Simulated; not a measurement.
An input:

```yaml
crystal:
  lattice:
    - [-1.380981263, 1.380981263, 1.380981263]
    - [1.380981263, -1.380981263, 1.380981263]
    - [1.380981263, 1.380981263, -1.380981263]
  atoms:
    - { symbol: Co, position: [0.0, 0.0, 0.0], spin: 1.88 }
hamiltonian:
  xc: rpbe
  pseudopotentials:
    kind: paw
    paw:
      Co: "pseudopotentials/Co.paw"
basis:
  ecutwfc: 420
  fft_grid_basis: typed
kpoints:
  mp_grid: { grid: [17, 17, 17], shift: [0, 0, 0] }
magnetization:
  spin_polarized: true
scf:
  occupations: { method: fermi_dirac, width: 0.05 }
  lower_state_search: "off"
output:
  stress: true
```

Terminal output

```
Engine: dft, aarch64-unknown-linux-gnu
Pseudopotentials: kind: paw
Pseudopotential: Co, paw, valence charge 17, recommended cutoff 420 eV (normal) 
Functional definition: RPBE
  parameter kappa = 0.804
  parameter beta = 0.06672455060314922
  exchange = rpbe_x(kappa = kappa, mu = beta*pi^2/3)
  correlation = pbe_c(beta = beta)
Crystal: 1 atoms, lattice volume = 10.535 Å³
Basis set: ecut = 420 eV, 201 PW (Γ)
Bands: 14, of which v1, the nominal top of the filled ones, is band 9 counted from 1 (8 counted from 0)
Symmetry: 48 space group operations
Space group: Im-3m (ITA 229), of the structure as read, at distance tolerance 2.2e-5 Å
Magnetic group: BNS 229.140 (UNI 1642), of the structure as read, at distance tolerance 2.2e-5 Å
k-points: 165 of 4913
Non-local potential: Co, projectors of the file, l = 0: 3, l = 1: 2, l = 2: 3, l = 3: 1
PAW form: soft (Blöchl's): semilocal exchange-correlation on the pseudo side does not see the compensation charge
PAW frozen core: Co, regenerated for the run's functional, and the local potential with it (the file was generated under x = pbe(κ = 0.804, μ = 0.2195149727645171), c = pbe(β = 0.06672455060314922))
PAW one-centre angular grid: Co, 590 points (default); XC on 64 Gauss nodes
Initial density: superposition of atomic densities (chi_scale 0.1, normalization cell)
Starting moments: Σ|m| = 1.88 μB on 1 of 1 site
Initial wavefunctions: pseudopotential atomic-orbital guess
Functional: x = rpbe, c = pbe(β = 0.06672455060314922)
iter 1 solved again at ethr=6.26e-4 eV; its pass at ethr=3.10e-3 eV (dr2=1.06e-1 eV) is discarded
SCF iter   1: F=—  HF=-5130.810528 eV  |F-HF|=—  |Δ(HF+E_count)|=         —  Δρ=5.56e-2 (↑1.75e-2 ↓5.56e-2)  dr2=1.06e-1  dr2_m=1.14e-1  M=1.735 μB ∫|m|=1.759 μB  β_m=1.00  ethr=6.26e-4  ⟨swp⟩=1.0  Hψ=30145  notcnv=0
SCF iter   2: F=—  HF=-5130.844333 eV  |F-HF|=—  |Δ(HF+E_count)|=   3.38e-2  Δρ=1.20e-2 (↑1.16e-2 ↓1.20e-2)  dr2=5.24e-3  dr2_m=6.65e-3  M=1.702 μB ∫|m|=1.800 μB  β_m=1.00  ethr=6.26e-4  ⟨swp⟩=2.8  Hψ=8446  notcnv=0
SCF iter   3: F=—  HF=-5130.870908 eV  |F-HF|=—  |Δ(HF+E_count)|=   2.66e-2  Δρ=9.66e-3 (↑6.07e-3 ↓9.66e-3)  dr2=4.18e-3  dr2_m=1.85e-3  M=1.710 μB ∫|m|=1.831 μB  β_m=1.00  ethr=3.08e-5  ⟨swp⟩=2.0  Hψ=8881  notcnv=0  defer=35
SCF iter   4: F=—  HF=-5130.891663 eV  |F-HF|=—  |Δ(HF+E_count)|=   2.08e-2  Δρ=3.71e-3 (↑3.71e-3 ↓1.17e-3)  dr2=8.64e-4  dr2_m=3.96e-4  M=1.717 μB ∫|m|=1.846 μB  β_m=1.00  ethr=2.46e-5  ⟨swp⟩=2.0  Hψ=9342  notcnv=0  defer=35
SCF iter   5: F=—  HF=-5130.906576 eV  |F-HF|=—  |Δ(HF+E_count)|=   1.49e-2  Δρ=2.49e-3 (↑2.49e-3 ↓1.58e-3)  dr2=2.02e-4  dr2_m=2.87e-4  M=1.724 μB ∫|m|=1.857 μB  β_m=1.00  ethr=5.08e-6  ⟨swp⟩=2.4  Hψ=6501  notcnv=0  defer=35
SCF iter   6: F=—  HF=-5130.915317 eV  |F-HF|=—  |Δ(HF+E_count)|=   8.74e-3  Δρ=1.52e-3 (↑1.52e-3 ↓9.05e-4)  dr2=2.06e-5  dr2_m=1.39e-4  M=1.729 μB ∫|m|=1.865 μB  β_m=0.30  ethr=1.19e-6  ⟨swp⟩=2.0  Hψ=7273  notcnv=0  defer=35
Mixer restart at iter 6: flushing history
spin-set hold released at iteration 6 (site moments contracting): the magnetisation degrees of freedom join the quasi-Newton model from the next iteration; the mixer history was flushed
SCF iter   7: F=—  HF=-5130.920968 eV  |F-HF|=—  |Δ(HF+E_count)|=   5.65e-3  Δρ=1.70e-3 (↑1.48e-3 ↓1.70e-3)  dr2=3.43e-6  dr2_m=2.43e-4  M=1.733 μB ∫|m|=1.870 μB  β_m=0.65  ethr=1.21e-7  ⟨swp⟩=2.0  Hψ=7467  notcnv=0  defer=35
SCF iter   8: F=—  HF=-5130.927602 eV  |F-HF|=—  |Δ(HF+E_count)|=   6.63e-3  Δρ=2.50e-3 (↑2.50e-3 ↓1.06e-3)  dr2=5.65e-4  dr2_m=9.16e-5  M=1.741 μB ∫|m|=1.885 μB  β_m=0.63  ethr=2.02e-8  ⟨swp⟩=3.0  Hψ=11096  notcnv=0  defer=37
SCF iter   9: F=—  HF=-5130.927604 eV  |F-HF|=—  |Δ(HF+E_count)|=   2.35e-6  Δρ=2.27e-3 (↑7.86e-4 ↓2.27e-3)  dr2=4.93e-4  dr2_m=6.13e-5  M=1.744 μB ∫|m|=1.887 μB  β_m=0.56  ethr=2.02e-8  ⟨swp⟩=3.1  Hψ=11065  notcnv=0  defer=37
SCF iter  10: F=—  HF=-5130.927524 eV  |F-HF|=—  |Δ(HF+E_count)|=   8.02e-5  Δρ=3.97e-4 (↑7.01e-5 ↓3.97e-4)  dr2=5.49e-6  dr2_m=5.19e-6  M=1.743 μB ∫|m|=1.888 μB  β_m=0.78  ethr=2.02e-8  ⟨swp⟩=2.8  Hψ=8532  notcnv=0  defer=38
iter 11 did not close the SCF: its close was put off for a magnetic moment that had not settled (scf_convergence_deferred on its scf_iter line)
SCF iter  11: F=-5130.927526 eV  HF=-5130.927526 eV  |F-HF|=2.53e-8  |Δ(HF+E_count)|=   1.46e-6  Δρ=4.02e-5 (↑4.02e-5 ↓1.52e-5)  dr2=7.76e-8  dr2_m=5.53e-8  M=1.743 μB ∫|m|=1.888 μB  β_m=0.89  ethr=5.88e-10  ⟨swp⟩=3.0  Hψ=17715  notcnv=0
SCF iter  12: F=-5130.927526 eV  HF=-5130.927526 eV  |F-HF|=5.32e-10  |Δ(HF+E_count)|=   2.68e-8  Δρ=3.88e-6 (↑3.49e-6 ↓3.88e-6)  dr2=5.70e-12  dr2_m=1.31e-9  M=1.743 μB ∫|m|=1.888 μB  ethr=4.56e-10  ⟨swp⟩=2.0  Hψ=13881  notcnv=0
SCF 1 converged in 12 iterations: F = -5130.927526 eV  dr2 = 5.70e-12
SCF converged after 12 iterations
Magnetization: 1.7432 μB (9.3716 up, 7.6284 down)
Absolute magnetization: 1.8884 μB (∫|ρ↑−ρ↓|, with the PAW one-centre terms)
Spin contamination: 0.0289 ħ² per cell (⟨S²⟩ above its minimum at these occupations)
Per-site moments (μB) at R_I (Å): [(1.8101656368398378, 0.9866710061243632)]
Free energy (F): -5130.927526 eV
Harris-Foulkes:  -5130.927526 eV  (|F-HF|=5.32e-10)
Internal energy: -5130.915943 eV  (E = F + TS)
E sigma→0 (E₀):  -5130.921734 eV
Entropy (-TS):   -0.011583 eV (-11.583 meV/atom)
Fermi energy:    19.897900 eV
--- Per-component energies (eV) ---
  E_band       = -232.074211
  E_kinetic    = 454.102915
  E_local      = -2788.572208  (includes V_loc(G=0)·N_el)
  E_nonlocal   = 453.694536
  E_hartree    = 1171.302305
  E_xc         = -159.524335
  E_vxc        = -205.569710  (∫ρ·V_xc dr)
  E_paw        = -1520.224422  (= ΣΔE_a)
  E_vpaw       = -488.334595  (= ΣTr[D̂ρ^β])
  E_aug_tail   = 0.000128  (compensation charges beyond the density's cutoff)
  E_ewald      = -2741.648541
  E_core_change = -0.046320  (= ΣΔE_core)
  E_smearing   = -0.011583  (= −TS)
  E_closure    = 0.000000  (closes the sum)
  Σ components = -5130.927526   (vs F -5130.927526, Δ=0.00e0)
--- Stress (GPa, compression-positive) ---
       18.502454      -0.000000      -0.000000
       -0.000000      18.502454       0.000000
       -0.000000      -0.000000      18.502454
  P = ⅓ Tr σ = 18.5025 GPa (185.025 kbar)
```

The RPBE equation of state behind this took 2.9 s of wall time on 2 threads (processor not recorded). The program was a development build.
